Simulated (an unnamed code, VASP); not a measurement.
# PbS in VASP and in the unnamed code

File INCAR:

```
SYSTEM = PbS
ALGO = Fast
DIPOL = 0.5 0.5 0.329
EDIFF = 1E-6
ENCUT = 520
GGA = PE
IDIPOL = 3
ISIF = 2
ISMEAR = 0
LASPH = .TRUE.
LCHARG = .FALSE.
LDIPOL = .TRUE.
LREAL = .FALSE.
LWAVE = .FALSE.
NBANDS = 28
NELM = 100
PREC = Accurate
SIGMA = 0.01
```

File KPOINTS:

```
k-points
0
G
  4 4 1
  0 0 0
```

Contents of POSCAR:

```
PbS
1.0
    4.2169524695      0.0000000000      0.0000000000
    0.0000000000      4.2158818246      0.0000000000
    0.0000000000      0.0000000000     28.8670375036
Pb S
2 2
Direct
    0.0511198776      0.0000000000      0.3786676963
    0.5511198776      0.5000000000      0.2795224625
    0.5488801224      0.5000000000      0.3716141911
    0.0488801224      0.0000000000      0.2865759677
```

Input for the unnamed code:

```yaml
crystal:
  lattice:
    - [4.2169524695, 0.0, 0.0]
    - [0.0, 4.2158818246, 0.0]
    - [0.0, 0.0, 28.8670375036]
  atoms:
    - { symbol: Pb, position: [0.0511198776, 0.0, 0.3786676963] }
    - { symbol: S, position: [0.5488801224, 0.5, 0.3716141911] }
    - { symbol: Pb, position: [0.5511198776, 0.5, 0.2795224625] }
    - { symbol: S, position: [0.0488801224, 0.0, 0.2865759677] }
  periodic: [true, true, false]
kpoints:
  mp_grid: { grid: [4, 4, 1] }
hamiltonian:
  xc: pbe
scf:
  occupations: { method: fixed }
  n_extra_bands: 5
output:
  forces: true
  stress: true
  eigenvalues: true
```

The cell was built by a generator and needn't be a form met in nature.

Alike in both runs: task single point; functional PBE; k mesh 4 × 4 × 1; no spin polarisation.

```csv
,VASP,unnamed code
version,VASP 6.6.1,unnamed code
potentials or method,"VASP PAW PBE potentials, release 64 (Pb_d, S)","plane waves, PAW"
plane-wave cutoff (eV),520,420
occupations,"gaussian, width 0.01 eV",fixed
valence electrons in the cell,40,40
```

```tsv
	VASP	unnamed code	unnamed code less VASP
gap on the k mesh at the Fermi level (eV)	2.14	2.14	-0.001
rms of the force components (eV/Å)	0.071	0.072	+0.0012
```

Caveats: spin-orbit coupling is left out, which as a rule narrows the gap of such compounds by several tenths of an eV.

Time and hardware:

|  | VASP | unnamed code |
| --- | --- | --- |
| wall time | not given | 5.8 s |
| run on | 1 core | 4 threads |
| processor | Intel Xeon Platinum 8559C (Emerald Rapids) | Arm Neoverse N1 |
| launch command | `mpirun -np 1 vasp_std > vasp.out` | `dft run input.yaml --threads 4 --pin off --max-ram 4608MiB --backend cpu --events-out ev --progress --plain --runs-dir out` |

Each run was timed once on a host shared with other jobs, which can slow it. A run may also have computed things that aren't shown. The unnamed code was a development build.
